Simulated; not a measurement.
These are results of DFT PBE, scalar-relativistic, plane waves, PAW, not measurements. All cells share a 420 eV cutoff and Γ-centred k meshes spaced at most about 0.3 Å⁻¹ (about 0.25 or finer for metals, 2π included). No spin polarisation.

All energies are static (0 K, no zero-point motion).

Two relaxed structures of Be₂B₃:

1.

```
CELL_PARAMETERS angstrom
5.15347 -1.48789 0.00000
5.15347 1.48789 0.00000
-0.70155 0.00000 5.04642
ATOMIC_POSITIONS crystal
Be 0.83083 0.83083 0.91395
Be 0.89853 0.89853 0.49301
Be 0.16917 0.16917 0.08605
Be 0.10147 0.10147 0.50699
B 0.02674 0.02674 0.84077
B 0.72579 0.72579 0.56701
B 0.38016 0.38016 0.20907
B 0.97326 0.97326 0.15923
B 0.27421 0.27421 0.43299
B 0.61984 0.61984 0.79093
```

2.

```
CELL_PARAMETERS angstrom
3.11118 0.00000 0.00000
-1.55559 2.69436 0.00000
0.00000 0.00000 4.80072
ATOMIC_POSITIONS crystal
Be 0.33333 0.66667 0.12516
Be 0.66667 0.33333 0.87484
B 0.00000 0.00000 0.00000
B 0.33333 0.66667 0.52864
B 0.66667 0.33333 0.47136
```

Question: Which form is favoured at zero pressure, and by what margin per atom?

Answer: Cell 1 is lower, by 0.60 eV/atom. Cell 1 has space group C2/m (No. 12), 7.7 Å³/atom and no gap on its mesh; cell 2 has space group P-3m1 (No. 164), 8.0 Å³/atom and no gap. Counting B atoms around Be (those within 1.25 times the shortest such distance or 1.15 times the sum of covalent radii; a slash parts the counts of unlike sites), cell 1 has Be 6/7 and cell 2 has Be 4. Cell 1 and cell 2 both hold B–B nets. The denser one is the lower, and pressure would at first widen the difference. Origin: cell 1, invented, then shaken at random and relaxed again; cell 2, invented.

Cells relaxed within their symmetry can be saddle points.
